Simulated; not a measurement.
ZrAs in the WC-type structure

Level of theory: DFT, r²SCAN, scalar-relativistic, no spin polarisation; plane waves to 500 eV with PAW datasets, 10×10×10 k-mesh, Gaussian smearing of 0.05 eV. The datasets are the program's generated set soft_2.

```cif
data_structure
_symmetry_space_group_name_H-M 'P-6m2'
_symmetry_Int_Tables_number 187
_cell_length_a 3.6884
_cell_length_b 3.6884
_cell_length_c 3.5177
_cell_angle_alpha 90.000
_cell_angle_beta 90.000
_cell_angle_gamma 120.000
_cell_volume 41.44
loop_
_atom_site_label
_atom_site_type_symbol
_atom_site_symmetry_multiplicity
_atom_site_Wyckoff_symbol
_atom_site_fract_x
_atom_site_fract_y
_atom_site_fract_z
_atom_site_occupancy
Zr1 Zr 1 a 0.00000 0.00000 0.00000 1
As1 As 1 f 0.66667 0.33333 0.50000 1
```

The start was a prototype's sites filled with these elements. The Crystallography Open Database lists the compound in space group P63/mmc, so this is a trial structure.

The cell above was scaled in volume, and shape and atoms were relaxed at each volume within its symmetry. Energies are counted from the cell above.

The cell is relaxed to zero pressure at this level.

| V (Å³/atom) | ΔE (meV/atom) | P from the stress (GPa) |
| --- | --- | --- |
| 19.893 | 12.96 | 5.21 |
| 20.307 | 3.12 | 2.48 |
| 20.722 | 0.00 | 0.00 |
| 21.136 | 2.92 | -2.23 |
| 21.551 | 11.34 | -4.24 |
| 22.172 | 33.12 | -6.92 |

Do the energies and the pressures agree? Compare −ΔE/ΔV between neighbouring points (1 meV/Å³ = 0.1602 GPa) with the mean of their pressures.

```csv
interval (Å³/atom),−ΔE/ΔV (GPa),mean P (GPa)
19.89 to 20.31,3.8,3.8
20.31 to 20.72,1.2,1.2
20.72 to 21.14,-1.1,-1.1
21.14 to 21.55,-3.3,-3.2
21.55 to 22.17,-5.6,-5.6
```
They differ by 0.04 GPa at most.

What do the two routes give for V0, B0 and B0′?

A third-order Birch–Murnaghan fit of the energies: V0 = 20.72 Å³/atom, B0 = 117 GPa, B0′ = 4.0. A polynomial of P in ln V, with B = −dP/d ln V at P = 0: V0 = 20.72 Å³/atom, B0 = 117 GPa, B0′ = 4.1.

B0·V0 = 117.1 GPa × 20.72 Å³ = 15.14 eV/atom sets the scale: near the minimum ΔE ≈ ½ B0 V0 x², with x = V/V0 − 1, and a pressure of 1.2 GPa squeezes the volume by about 1 %. At the ends of the curve: x = −4.0 % predicts 12.1 meV/atom and the run gives 13.0; x = +7.0 % predicts 37.1 meV/atom and the run gives 33.1. The lopsidedness is anharmonic: atoms resist being pushed together more than being pulled apart.

The cell is a metal with an odd number of electrons, and spin polarisation wasn't tried.

Wall times with 2 atoms in the input, where recorded: r2SCAN fixed-volume relaxation (5 runs), 26 to 29 s each; r2SCAN single point, 32 s. They ran on 2 threads of Arm Neoverse V2. Launch command: `dft run input.yaml --threads 2 --pin off --max-ram 2662MiB --backend cpu --events-out ev --progress --plain --runs-dir out`. Each time covers all that its run computed. The hosts were shared with other jobs. The program was a development build.
